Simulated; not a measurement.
Method: DFT PBE, scalar-relativistic, plane waves, PAW. Each cell gets a short relaxation within its symmetry: 420 eV, a coarse mesh through Γ, smearing of 0.15 eV, at most 16 steps to 0.08 eV/Å and 0.8 GPa. No spin polarisation. Energies are free energies per atom, good to about 0.1 eV/atom between metallic cells, end volumes are rough, and groups of ends are read at 0.1 Å.

Two trial cells of GeBr4, not yet relaxed:

A.

```
CELL_PARAMETERS angstrom
7.00000 0.00000 0.00000
0.00000 7.00000 0.00000
0.00000 0.00000 6.08000
ATOMIC_POSITIONS crystal
Ge 0.00000 0.00000 0.00000
Ge 0.50000 0.50000 0.50000
Br 0.88800 0.24000 0.78400
Br 0.11200 0.76000 0.78400
Br 0.76000 0.88800 0.21600
Br 0.24000 0.11200 0.21600
Br 0.74000 0.38800 0.28400
Br 0.38800 0.26000 0.71600
Br 0.26000 0.61200 0.28400
Br 0.61200 0.74000 0.71600
```

B.

```
CELL_PARAMETERS angstrom
6.58001 0.00000 0.00000
0.00000 6.58001 0.00000
0.00000 0.00000 6.87733
ATOMIC_POSITIONS crystal
Ge 0.00000 0.00000 0.23500
Ge 0.00000 0.00000 0.73500
Br 0.14400 0.32780 0.00000
Br 0.67220 0.14400 0.00000
Br 0.85600 0.67220 0.00000
Br 0.32780 0.85600 0.00000
Br 0.85600 0.32780 0.50000
Br 0.32780 0.14400 0.50000
Br 0.14400 0.67220 0.50000
Br 0.67220 0.85600 0.50000
```

Question: Which is lower as given, and which after relaxing?

Answer: As given, A is lower by 0.43 eV/atom. Relaxed, A is lower by 0.55 eV/atom, so the order holds. A goes from P-42_1c at 29.8 Å³/atom to P-42_1c at 41.6 Å³/atom and gains 0.14 eV/atom. B goes from P4cc at 29.8 Å³/atom to P4cc at 32.0 Å³/atom and gains 0.03 eV/atom. The closest pair in A goes from Ge–Br at 2.27 Å to Ge–Br at 2.30 Å. The closest pair in B goes from Ge–Br at 2.86 Å to Ge–Br at 2.71 Å. At the end: counting Br atoms around Ge (those within 1.25 times the shortest such distance or 1.15 times the sum of covalent radii), A and B both have Ge 4.

Weakly bound directions are ill-defined at this level, which has no dispersion term (P-42_1c, P4cc), and this can change margins and order among such cells.

Run times: of two of the runs behind this (PBE cell relaxation; inputs of 10 atoms), the shorter needed 33 s of wall time and the longer 58 s, on one thread of Intel Xeon at 2.7 GHz. Launch command: `dft run input.yaml --threads 1 --pin off --max-ram 2560MiB --backend cpu --events-out ev --progress --plain --runs-dir out`. The hosts were shared with other jobs. The program was a development build.
